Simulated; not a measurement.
Level of theory: DFT PBE, scalar-relativistic, plane waves, PAW, and for the lanthanide a 4f-in-core norm-conserving potential. All cells share a 770 eV cutoff and Γ-centred k meshes spaced about 0.3 Å⁻¹ or finer (0.25 for metals, 2π included). No spin polarisation in the final relaxations.

All energies are static (0 K, no zero-point motion). All come from trial cells, and lower structures may exist.

Question: These unrelaxed guesses for Cs4ErTe are each relaxed within their symmetry. Order them by the energy at which they end, lowest first.
A.

```
CELL_PARAMETERS angstrom
4.44440 0.00000 0.00000
-2.22220 3.84897 0.00000
0.00000 0.00000 16.82450
ATOMIC_POSITIONS crystal
Cs 0.33333 0.66667 0.87803
Cs 0.33333 0.66667 0.37132
Cs 0.66667 0.33333 0.62868
Cs 0.66667 0.33333 0.12197
Er 0.00000 0.00000 0.00000
Te 0.00000 0.00000 0.50000
```

B.

```
CELL_PARAMETERS angstrom
5.49399 0.00000 0.00000
-2.74699 4.75793 0.00000
0.00000 0.00000 10.15434
ATOMIC_POSITIONS crystal
Cs 0.33333 0.66667 0.37744
Cs 0.66667 0.33333 0.37744
Cs 0.33333 0.66667 0.88340
Cs 0.66667 0.33333 0.88340
Er 0.00000 0.00000 0.10980
Te 0.00000 0.00000 0.74327
```

C.

```
CELL_PARAMETERS angstrom
3.09288 1.78567 10.09546
-3.09288 1.78567 10.09546
0.00000 -3.57135 10.09546
ATOMIC_POSITIONS crystal
Cs 0.37487 0.37487 0.37487
Cs 0.87529 0.87529 0.87529
Cs 0.12471 0.12471 0.12471
Cs 0.62513 0.62513 0.62513
Er 0.00000 0.00000 0.00000
Te 0.50000 0.50000 0.50000
```

D.

```
CELL_PARAMETERS angstrom
-4.19770 4.19770 3.36646
4.19770 -4.19770 3.36646
4.19770 4.19770 -3.36646
ATOMIC_POSITIONS crystal
Cs 0.91297 0.41297 0.82594
Cs 0.58703 0.08703 0.17406
Cs 0.08703 0.91297 0.50000
Cs 0.41297 0.58703 0.50000
Er 0.50000 0.50000 0.00000
Te 0.00000 0.00000 0.00000
```

Answer: D (ends in I422, 0 meV/atom), B (ends in P6mm, 70 meV/atom), C (ends in R-3m, 124 meV/atom), A (ends in P-3m1, 137 meV/atom).

For metals, differences of a few meV/atom aren't resolved. Spin–orbit coupling, which can matter for Te, is left out. Cells relaxed within their symmetry can be saddle points. Some structure types and database cells were kept out of the candidates from the start, so a known form may be missing.

The lanthanide is trivalent by construction, without f bands, f moments or other valences.

Run times: 8 of the runs behind this (PBE cell relaxation; inputs of 6 atoms) took 71 s to 14 min of wall time each (median 3.9 min), on one thread of Arm Neoverse V2. Launch command: `dft run input.yaml --threads 1 --pin off --max-ram 2816MiB --backend cpu --events-out ev --progress --plain --runs-dir out`. The hosts were shared, and the program was a development build.
